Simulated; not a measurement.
Theory: DFT PBE, scalar-relativistic, plane waves, PAW. All cells share a 420 eV cutoff and Γ-centred k meshes spaced about 0.3 Å⁻¹ or finer (0.25 for metals, 2π included). No spin polarisation.

All energies are static (0 K, no zero-point motion).

Compare these two cells of Li3GeN2, each relaxed at this level.

A.

Space group Imm2 (No. 44). a = 3.025 Å, b = 10.298 Å, c = 3.923 Å, α = 90.00°, β = 90.00°, γ = 90.00°
```json
{"atom": "Li", "site": "4d", "symmetry": "m..", "x": "0.5000", "y": "0.2366", "z": "0.4108"}
{"atom": "Li", "site": "2b", "symmetry": "mm2", "x": "0.5000", "y": "0.0000", "z": "0.5313"}
{"atom": "Ge", "site": "2a", "symmetry": "mm2", "x": "0.0000", "y": "0.0000", "z": "0.0237"}
{"atom": "N", "site": "4d", "symmetry": "m..", "x": "0.5000", "y": "0.1293", "z": "0.9412"}
```

B.

Space group Cmm2 (No. 35). a = 4.709 Å, b = 4.932 Å, c = 6.998 Å, α = 90.00°, β = 90.00°, γ = 90.00°
```tsv
atom	site	symmetry	x	y	z
Li	2a	mm2	0.0000	0.0000	0.7975
Li	2b	mm2	0.5000	0.0000	0.5531
Li	2b	mm2	0.5000	0.0000	0.1510
Ge	2a	mm2	0.0000	0.0000	0.3629
N	4e	m..	0.5000	0.8786	0.8518
```

Question: Which form is favoured at zero pressure, and by what margin per atom?

Answer: A is lower, by 15 meV/atom. A has space group Imm2 (No. 44), 10.2 Å³/atom and no gap on its mesh; B has space group Cmm2 (No. 35), 13.5 Å³/atom and no gap. The shortest distance is 2.04 Å (Ge–N) in A and 1.20 Å (N–N) in B. B holds N–N pairs (shortest 1.20 Å); in A the shortest N–N distance is 2.66 Å. The denser one is the lower, and pressure would at first widen the difference. In A, Li on a site of symmetry m has 3 N at 2.05–2.15 Å, 1 N at 2.36 Å and 5 Li at 2.48–2.49 Å; around Ge lie 4 N at 2.04 Å and 4 Li at 2.45–2.50 Å; around N lie 2 Ge at 2.04 Å, 4 Li at 2.05–2.15 Å, 1 Li at 2.36 Å, 1 N at 2.66 Å and 1 Li at 2.67 Å; 1 more site not described. In B, Li on its first site has 2 N at 1.91 Å, 4 N at 2.46 Å, 4 Li at 2.91–3.00 Å and 1 Ge at 3.04 Å; around Ge lie 8 Li at 2.70–2.88 Å, 1 Li at 3.04 Å and 4 Ge at 3.41 Å; around N lie 1 N at 1.20 Å, 1 Li at 1.91 Å and 2 Li at 2.17–2.18 Å; 2 more sites not described. Both come from trial cells of a structure search, whose lowest cell (Cm, 11.0 Å³/atom) lies 215 meV/atom below the lower of the two.

For metals, differences of a few meV/atom aren't resolved. In Imm2, Cmm2 an odd number of electrons in the primitive cell allows no gap without spin; a larger cell or a magnetic state could open one. Cells relaxed within their symmetry can be saddle points. Some structure types and database cells were kept out of the candidates from the start, so a known form may be missing.

Timing: 3 of the runs behind this (PBE cell relaxation; inputs of 6 to 12 atoms) took 3.6 to 5.5 min of wall time each, on one thread of Intel Xeon Platinum 8259CL (Skylake/Cascade Lake). Launch command: `dft run input.yaml --threads 1 --pin off --max-ram 2560MiB --backend cpu --events-out ev --progress --plain --runs-dir out`. The hosts were shared, so the times are rough. The program was a development build.
